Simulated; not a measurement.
**From the elastic tensor of ZnIn$_{2}$O$_{4}$ to moduli and sound speeds**

Theory: DFT PBE, scalar-relativistic, plane waves, PAW. Cutoff 420 eV, 6×6×6 k-points (Γ-centred), fixed occupations. No spin polarisation.

Space group Fd-3m (No. 227), cubic, a = 9.043 Å. Around Zn lie 4 O at 2.05 Å; In is surrounded by 6 O at 2.21 Å; O has 1 Zn at 2.05 Å and 3 In at 2.21 Å.

The structure comes from a proposed guess, relaxed at this level; another structure or a mixture of phases may lie lower.

Relaxed-ion constants (GPa, on the Cartesian axes of the calculation):
```
194.1 104.5 104.5   0.0   0.0   0.0
104.5 194.1 104.5   0.0   0.0   0.0
104.5 104.5 194.1   0.0   0.0   0.0
  0.0   0.0   0.0  68.8   0.0   0.0
  0.0   0.0   0.0   0.0  68.8   0.0
  0.0   0.0   0.0   0.0   0.0  68.8
```

Density 6.449 g/cm³; 14 atoms in 184.89 Å³.

With S = C⁻¹: B_V = (C11+C22+C33+2(C12+C13+C23))/9, G_V = (C11+C22+C33−C12−C13−C23+3(C44+C55+C66))/15, 1/B_R = S11+S22+S33+2(S12+S13+S23), 15/G_R = 4(S11+S22+S33−S12−S13−S23)+3(S44+S55+S66); Hill is their mean. Then v_l = √((B+4G/3)/ρ), v_t = √(G/ρ), v_m = [(2/v_t³+1/v_l³)/3]^(−1/3) and Θ = (ħ/k_B)·v_m·(6π²n/V)^(1/3) for n atoms in the volume V; E = 9BG/(3B+G), ν = (3B−2G)/(2(3B+G)) and A^U = 5G_V/G_R + B_V/B_R − 6.

```
Bulk modulus, Voigt / Reuss / Hill          : 134.4 / 134.4 / 134.4 GPa
Shear modulus, Voigt / Reuss / Hill         : 59.2 / 56.6 / 57.9 GPa
Young's modulus                             : 152 GPa
Poisson ratio                               : 0.312
Pugh ratio B/G                              : 2.32 (over 1.75, the rule of thumb for ductile)
Universal anisotropy index                  : 0.23
Longitudinal and transverse sound speeds    : 5728 and 2997 m/s
Debye temperature from the mean sound speed : 422 K
```

The PBE elastic-constant run behind this (14 atoms in its input) took 12 min on one thread of Intel Xeon Platinum 8375C (Ice Lake), with a peak memory of 0.89 GiB. Launch command: `dft run input.yaml --threads 1 --pin off --max-ram 2560MiB --backend cpu --events-out ev --progress --plain --runs-dir out`. The host was shared, so the time is rough. The program was a development build.
